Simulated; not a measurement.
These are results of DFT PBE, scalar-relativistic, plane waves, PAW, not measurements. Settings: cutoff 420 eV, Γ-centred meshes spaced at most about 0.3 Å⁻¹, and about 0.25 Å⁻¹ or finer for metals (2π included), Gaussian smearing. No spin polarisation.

These are static total energies at zero pressure.

Task: Which of these relaxed structures of Pd₂Pt is the lowest in energy?
A. Space group P6/mmm (No. 191), hexagonal, a = 4.513 Å, c = 2.666 Å. Pd has 5 Pd at 2.61–2.67 Å and 6 Pt at 2.93 Å; Pt has 2 Pt at 2.67 Å and 12 Pd at 2.93 Å.
B. Space group Fm-3m (No. 225), cubic, a = 6.068 Å. Pd has 4 Pt at 2.63 Å and 6 Pd at 3.03 Å; Pt is surrounded by 8 Pd at 2.63 Å.

Result: A. The other, B, lies 293 meV/atom higher. Forms: A P6/mmm; B fluorite type, Fm-3m. Counting all near atoms (those within 1.25 times the shortest distance at each site; a plus sign parts nearer from farther groups): A has Pd 11, Pt 14; B has Pd 4+6, Pt 8. Both come from invented guesses. Even the lowest of the cells shown lies +0.12 eV/atom against the elements.

These runs have no spin–orbit coupling, which can matter for Pt. Cells relaxed within their symmetry can be saddle points. Some types were kept out of the candidates beforehand, so the set may lack a known form.
